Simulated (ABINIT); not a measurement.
# NdO (Fm-3m) in ABINIT: single point with PBEsol+U

Aim: the single point of NdO with PBEsol+U.

Program: ABINIT 10.8.3 (patched build). These are calculated values, not measurements. Logs are shortened: lines on timing, memory, paths and dates and some standing lists are left out, and cuts for length are marked. The log counts tension as positive stress, the text compression.

## (1) The crystal as given

Symmetry: Fm-3m, No. 225, cubic system. Conventional cell: a = 4.798 Å, b = 4.798 Å, c = 4.798 Å, α = 90.00°, β = 90.00°, γ = 90.00°. Nd (site symmetry m-3m) has 6 O at 2.40 Å as nearest neighbours. O (site symmetry m-3m) has 6 Nd at 2.40 Å as nearest neighbours.

The cell comes from a database or a generator and needn't be the stable form of this composition.

## (2) Single point, PBEsol+U, collinear spin, ferromagnetic start

Input file run.abi:

```
# Pseudopotentials
pp_dirpath "./"
pseudos "Nd.GGA_PBE-JTH.xml, O.GGA_PBE-JTH.xml"

# Structure
acell 6.4106878651 6.4106878651 6.4106878651
rprim
     0.0000000000     0.7071067812     0.7071067812
     0.7071067812     0.0000000000     0.7071067812
     0.7071067812     0.7071067812     0.0000000000
ntypat 2
znucl 60 8
natom 2
typat 1 2
xred
     0.5000000000     0.5000000000     0.5000000000
     0.0000000000     0.0000000000     0.0000000000

# Plane-wave basis
ecut 23.0
pawecutdg 45.0
pawxcdev 0

# k points
kptopt 1
ngkpt 7 7 7
nshiftk 1
shiftk 0.0 0.0 0.0

# Exchange and correlation
ixc -116133

# Bands and occupations
nband 18
occopt 7
tsmear 0.00183747

# Spin
nsppol 2
spinat
     0.0000000000     0.0000000000     3.0000000000
     0.0000000000     0.0000000000     0.0000000000

# DFT+U
usepawu 1
lpawu 3 -1
upawu 4.0 0.0 eV
jpawu 0.0 0.0 eV

# SCF cycle
nstep 100
tolvrs 1.0e-9

# Output
iomode 3
prtwf 0
prtden 0
prteig 0
prtebands 0
enunit 1
```

Potentials or basis: JTH PAW PBE v2.0.

On the command line:

```console
$ abinit run.abi > log 2>&1
```

run.abo:

```text
.Version 10.8.3 of ABINIT
 Symmetries : space group Fm -3 m (#225); Bravais cF (face-center cubic)
================================================================================
 Values of the parameters that define the memory need of the present run
     intxc =       0    ionmov =       0      iscf =      17    lmnmax =      32
     lnmax =       8     mgfft =      30  mpssoang =       4    mqgrid =    3001
     natom =       2  nloc_mem =       2    nspden =       2   nspinor =       1
    nsppol =       2      nsym =      48    n1xccc =       1    ntypat =       2
    occopt =       7   xclevel =       2
       mpw =         998          nfft =       27000          nkpt =          20
 PAW method is used; the additional fine FFT grid is defined by:
   mgfftf=        40    nfftf =     64000
================================================================================
================================================================================

--------------------------------------------------------------------------------
------------- Echo of variables that govern the present computation ------------
--------------------------------------------------------------------------------
 -outvars: echo values of preprocessed input variables --------
            acell      6.4106878651E+00  6.4106878651E+00  6.4106878651E+00 Bohr
              amu      1.44240000E+02  1.59994000E+01
             ecut      2.30000000E+01 Hartree
           enunit           1
              ixc     -116133
         kptrlatt        7    0    0      0    7    0      0    0    7
          kptrlen      4.48748151E+01
            lpawu           3      -1
            natom           2
            nband          18
            ngfft          30      30      30
          ngfftdg          40      40      40
             nkpt          20
           nspden           2
           nsppol           2
            nstep         100
             nsym          48
           ntypat           2
           occopt           7
        pawecutdg      4.50000000E+01 Hartree
         pawxcdev           0
           prtden           0
        prtebands           0
           prteig           0
            prtwf           0
            rprim      0.0000000000E+00  7.0710678120E-01  7.0710678120E-01
                       7.0710678120E-01  0.0000000000E+00  7.0710678120E-01
                       7.0710678120E-01  7.0710678120E-01  0.0000000000E+00
          spgroup         225
           spinat      0.0000000000E+00  0.0000000000E+00  3.0000000000E+00
                       0.0000000000E+00  0.0000000000E+00  0.0000000000E+00
           tolvrs      1.00000000E-09
           tsmear      1.83747000E-03 Hartree
            typat      1  2
            upawu      1.46997289E-01  0.00000000E+00 Hartree
          usepawu           1
           useylm           1
           xangst      2.3987819184E+00  2.3987819184E+00  2.3987819184E+00
                       0.0000000000E+00  0.0000000000E+00  0.0000000000E+00
            xcart      4.5330408616E+00  4.5330408616E+00  4.5330408616E+00
                       0.0000000000E+00  0.0000000000E+00  0.0000000000E+00
             xred      5.0000000000E-01  5.0000000000E-01  5.0000000000E-01
                       0.0000000000E+00  0.0000000000E+00  0.0000000000E+00
            znucl       60.00000    8.00000

================================================================================

 chkinp: Checking input parameters for consistency.

================================================================================
== DATASET  1 ==================================================================

--- !DatasetInfo
iteration_state: {dtset: 1, }
dimensions: {natom: 2, nkpt: 20, mband: 18, nsppol: 2, nspinor: 1, nspden: 2, mpw: 998, }
cutoff_energies: {ecut:  23.0, pawecutdg:  45.0, }
electrons: {nelect:   2.00000000E+01, charge:   0.00000000E+00, occopt:   7.00000000E+00, tsmear:   1.83747000E-03, }
meta: {optdriver: 0, ionmov: 0, optcell: 0, iscf: 17, paral_kgb: 0, }
...

 Real(R)+Recip(G) space primitive vectors, cartesian coordinates (Bohr,Bohr^-1):
 R(1)=  0.0000000  4.5330409  4.5330409  G(1)= -0.1103012  0.1103012  0.1103012
 R(2)=  4.5330409  0.0000000  4.5330409  G(2)=  0.1103012 -0.1103012  0.1103012
 R(3)=  4.5330409  4.5330409  0.0000000  G(3)=  0.1103012  0.1103012 -0.1103012
 Unit cell volume ucvol=  1.8629401E+02 bohr^3
 Angles (23,13,12)=  6.00000000E+01  6.00000000E+01  6.00000000E+01 degrees

 Coarse grid specifications (used for wave-functions):

 getcut: wavevector=  0.0000  0.0000  0.0000  ngfft=  30  30  30
[... 114 lines left out ...]
  Sum:                 9.716597     6.391337     16.107933     3.325260
 Total magnetization (from the atomic spheres):                3.325260
 Total magnetization (exact up - dn):                          3.580166

 ---------- DFT+U DATA ---------------------------------------------------

 ====== For Atom     1, occupations for correlated orbitals. lpawu =   3

 Atom   1. Occ. for lpawu and for spin  1 =   3.30559
 Atom   1. Occ. for lpawu and for spin  2 =   0.04822
 => On atom   1,  local Mag. for lpawu is       -3.257364

 == Occupation matrix for correlated orbitals:

 Occupation matrix for spin  1
     0.49081    0.00000    0.37565    0.00000    0.00000    0.00000    0.00000
     0.00000    0.94268    0.00000    0.00000    0.00000    0.00000    0.00000
     0.37565    0.00000    0.29682    0.00000    0.00000    0.00000    0.00000
     0.00000    0.00000    0.00000    0.78179    0.00000    0.00000    0.00000
     0.00000    0.00000    0.00000    0.00000    0.29682    0.00000   -0.37565
     0.00000    0.00000    0.00000    0.00000    0.00000    0.00585    0.00000
     0.00000    0.00000    0.00000    0.00000   -0.37565    0.00000    0.49081

 Occupation matrix for spin  2
     0.00881    0.00000    0.00389    0.00000    0.00000    0.00000    0.00000
     0.00000    0.00138    0.00000    0.00000    0.00000    0.00000    0.00000
     0.00389    0.00000    0.00680    0.00000    0.00000    0.00000    0.00000
     0.00000    0.00000    0.00000    0.01183    0.00000    0.00000    0.00000
     0.00000    0.00000    0.00000    0.00000    0.00680    0.00000   -0.00389
     0.00000    0.00000    0.00000    0.00000    0.00000    0.00379    0.00000
     0.00000    0.00000    0.00000    0.00000   -0.00389    0.00000    0.00881

================================================================================

 ----iterations are completed or convergence reached----

 Mean square residual over all n,k,spin=   14.065E-08; max=  50.169E-06
 reduced coordinates (array xred) for    2 atoms
       0.500000000000      0.500000000000      0.500000000000
       0.000000000000      0.000000000000      0.000000000000
 rms dE/dt=  0.0000E+00; max dE/dt=  0.0000E+00; dE/dt below (all hartree)
    1       0.000000000000      0.000000000000      0.000000000000
    2       0.000000000000      0.000000000000      0.000000000000

 cartesian coordinates (angstrom) at end:
    1      2.39878191840693     2.39878191840693     2.39878191840693
    2      0.00000000000000     0.00000000000000     0.00000000000000

 cartesian forces (hartree/bohr) at end:
    1     -0.00000000000000    -0.00000000000000    -0.00000000000000
    2     -0.00000000000000    -0.00000000000000    -0.00000000000000
 frms,max,avg= 0.0000000E+00 0.0000000E+00   0.000E+00  0.000E+00  0.000E+00 h/b

 cartesian forces (eV/Angstrom) at end:
    1     -0.00000000000000    -0.00000000000000    -0.00000000000000
    2     -0.00000000000000    -0.00000000000000    -0.00000000000000
 frms,max,avg= 0.0000000E+00 0.0000000E+00   0.000E+00  0.000E+00  0.000E+00 e/A
 length scales=  6.410687865100  6.410687865100  6.410687865100 bohr
              =  3.392389922122  3.392389922122  3.392389922122 angstroms
 Fermi (or HOMO) energy (eV) =   8.03062   Average Vxc (eV)= -12.23775
 Eigenvalues (   eV  ) for nkpt=  20  k points, SPIN UP:
 kpt#   1, nband= 18, wtk=  0.00292, kpt=  0.0000  0.0000  0.0000 (reduced coord)
 -29.31656  -11.45932   -9.56579   -9.56579   -9.56579    3.12834    3.12834    3.12834
   6.12782    8.51864    8.51864    8.51864    9.05369    9.05369    9.05369    9.28329
  11.56855   11.56855
 prteigrs : prtvol=0 or 1, do not print more k-points.

 Eigenvalues (   eV  ) for nkpt=  20  k points, SPIN DOWN:
 kpt#   1, nband= 18, wtk=  0.00292, kpt=  0.0000  0.0000  0.0000 (reduced coord)
 -27.82269  -11.48542   -8.32180   -8.32180   -8.32180    3.48527    3.48527    3.48527
   9.71812    9.71812    9.71812   10.05869   11.78924   12.68742   12.68742   13.12466
  13.12466   13.12466
 prteigrs : prtvol=0 or 1, do not print more k-points.

--- !EnergyTerms
iteration_state     : {dtset: 1, }
comment             : Components of total free energy in Hartree
kinetic             :  1.92348169328755E+01
hartree             :  1.10605498159786E+01
xc                  : -9.07459640484032E+00
Ewald energy        : -6.87597555329172E+01
psp_core            :  7.46890973368129E+00
local_psp           : -3.28988773837925E+01
PAW spherical_terms : -9.48492641736396E-01
internal            : -7.39174454807511E+01
'-kT*entropy'       : -8.98255403933586E-05
total_energy        : -7.39175353062915E+01
total_energy_eV     : -2.01139860357043E+03
...

--- !EnergyTermsDC
iteration_state     : {dtset: 1, }
comment             : '"Double-counting" decomposition of free energy'
band_energy         : -3.41795428364651E+00
Ewald energy        : -6.87597555329172E+01
psp_core            :  7.46890973368129E+00
xc_dc               : -8.27601337980264E+00
PAW spherical_terms : -9.32634130971920E-01
internal            : -7.39174475936570E+01
'-kT*entropy'       : -8.98255403933586E-05
total_energy_dc     : -7.39175374191974E+01
total_energy_dc_eV  : -2.01139866106553E+03
...

--- !EnergyTermsWithPAWCore
iteration_state     : {dtset: 1, }
comment             : 'Components of total free energy, including PAW core contributions'
Total energy        : -9.69580884408804E+03
Total energy DC     : -9.69580884620095E+03
Total energy (eV)   : -2.63836399423678E+05
Total energy DC (eV): -2.63836399481173E+05
...

 Cartesian components of stress tensor (hartree/bohr^3)
  sigma(1 1)= -9.28180084E-04  sigma(3 2)=  0.00000000E+00
  sigma(2 2)= -9.28180084E-04  sigma(3 1)=  0.00000000E+00
  sigma(3 3)= -9.28180084E-04  sigma(2 1)=  0.00000000E+00

-Cartesian components of stress tensor (GPa)         [Pressure=  2.7308E+01 GPa]
- sigma(1 1)= -2.73080009E+01  sigma(3 2)=  0.00000000E+00
- sigma(2 2)= -2.73080009E+01  sigma(3 1)=  0.00000000E+00
- sigma(3 3)= -2.73080009E+01  sigma(2 1)=  0.00000000E+00

== END DATASET(S) ==============================================================
================================================================================

 -outvars: echo values of variables after computation  --------
            acell      6.4106878651E+00  6.4106878651E+00  6.4106878651E+00 Bohr
           etotal     -7.3917537419E+01
            fcart     -0.0000000000E+00 -0.0000000000E+00 -0.0000000000E+00
                      -0.0000000000E+00 -0.0000000000E+00 -0.0000000000E+00
            rprim      0.0000000000E+00  7.0710678120E-01  7.0710678120E-01
                       7.0710678120E-01  0.0000000000E+00  7.0710678120E-01
                       7.0710678120E-01  7.0710678120E-01  0.0000000000E+00
           strten     -9.2818008421E-04 -9.2818008421E-04 -9.2818008421E-04
                       0.0000000000E+00  0.0000000000E+00  0.0000000000E+00
           xangst      2.3987819184E+00  2.3987819184E+00  2.3987819184E+00
                       0.0000000000E+00  0.0000000000E+00  0.0000000000E+00
             xred      5.0000000000E-01  5.0000000000E-01  5.0000000000E-01
                       0.0000000000E+00  0.0000000000E+00  0.0000000000E+00
 Calculation completed.
```

Wall time 57 s (1 thread of Intel Xeon 6975P-C (Granite Rapids), shared host); peak memory 0.16 GiB.

Results:

| Property | Result |
| --- | --- |
| Free energy | -2011.3987 eV |
| Pressure | 27.3 GPa |
| Band gap on the k mesh | none (metal or under the smearing width) |
| Net moment | 3.58 μB per cell |
| Site moments | Nd +3.41; O -0.08 μB |
| Valence electrons inside the program's atomic spheres | Nd 11.54; O 4.57 |

Eigenvalues of the final occupation matrices:
| site | spin | trace | eigenvalues |
| --- | --- | --- | --- |
| atom 1 | 1 | 3.31 | 0.01 0.01 0.01 0.78 0.78 0.78 0.94 |
| atom 1 | 2 | 0.05 | 0.00 0.00 0.00 0.00 0.01 0.01 0.01 |

Caveat: the magnetic or orbital state may not be the lowest; the PAW data sets were made with another functional, which shifts forces and pressure a little; spin-orbit coupling is left out, which moves the levels of the heavy elements.
